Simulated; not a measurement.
This guess for SiB₃ is about to be relaxed.

```
Si B
1.0
     2.49970    0.00000    0.00000
    -1.24985    2.16481    0.00000
     0.00000    0.00000   12.02741
Si B
2 6
Direct
  0.00000 0.00000 0.00000
  0.00000 0.00000 0.50000
  0.33333 0.66667 0.08889
  0.66667 0.33333 0.58889
  0.33333 0.66667 0.41111
  0.66667 0.33333 0.91111
  0.33333 0.66667 0.75000
  0.66667 0.33333 0.25000
```

Theory: DFT PBE, scalar-relativistic, plane waves, PAW. Cutoff 420 eV, Gaussian smearing, Γ-centred meshes. Cell and atoms relax first on a coarse mesh, the cell is then made exact in the group found at 0.06 to 0.08 Å, and last on a converged mesh; the steps can't lower the symmetry of their start. No spin polarisation.

A guess keeps its type if space group and coordination stay and the shape of the cell changes little (axis ratios within about 15 %, angles within 6°); the volume may change.

Task: Will the relaxed cell still be of the starting type?

Result: It doesn't keep its type. The symmetry stays P6_3/mmc (No. 194). The volume per atom shrinks by 0.9 %, from 8.1 to 8.1 Å³. The shortest distance goes from 1.80 Å (Si–B) to 1.64 Å (B–B). The ratio c/a of the conventional cell changes by a factor of 0.62. Counting neighbours within 15 % of an atom's shortest distance, the start has B 3/12, Si 6 and the end B 4/6, Si 6. In detail, at the end Si is surrounded by 6 B at 2.16 Å; around B on a site of symmetry 3m lie 1 B at 1.64 Å, 3 B at 1.88 Å and 3 Si at 2.16 Å; B on a site of symmetry -6m2 is surrounded by 6 B at 1.88 Å.

```cif
data_structure
_symmetry_space_group_name_H-M 'P6_3/mmc'
_symmetry_Int_Tables_number 194
_cell_length_a 2.9267
_cell_length_b 2.9267
_cell_length_c 8.6906
_cell_angle_alpha 90.000
_cell_angle_beta 90.000
_cell_angle_gamma 120.000
_cell_volume 64.47
loop_
_atom_site_label
_atom_site_type_symbol
_atom_site_symmetry_multiplicity
_atom_site_Wyckoff_symbol
_atom_site_fract_x
_atom_site_fract_y
_atom_site_fract_z
_atom_site_occupancy
Si1 Si 2 a 0.00000 0.00000 0.00000 1
B1 B 4 f 0.33333 0.66667 0.15564 1
B2 B 2 d 0.33333 0.66667 0.75000 1
```

Formation energies are uncorrected and refer to the elements' standard structures at the same level.

Task: At what energy does it end?

Result: +0.41 eV/atom. The separate elements lie lower, so it is unstable against them.

The last run used a 12×12×4 mesh (in the run's order of axes) for its 8-atom cell and Gaussian smearing of 0.10 eV. Symmetry constrained the relaxation, so the result can be a saddle point. Another cell of the same search, in R-3m, lies 111 meV/atom lower, so this cell isn't the stable form at this level.

In counts of neighbours, a slash parts the counts of unlike sites.

Run times: 3 of the runs behind this (PBE cell relaxation; inputs of 8 to 16 atoms) took 10 to 35 s of wall time each, on one thread of AMD EPYC 9R45 (Zen 5). Launch command: `dft run input.yaml --threads 1 --pin off --max-ram 2560MiB --backend cpu --events-out ev --progress --plain --runs-dir out`. The hosts were shared, and the program was a development build.
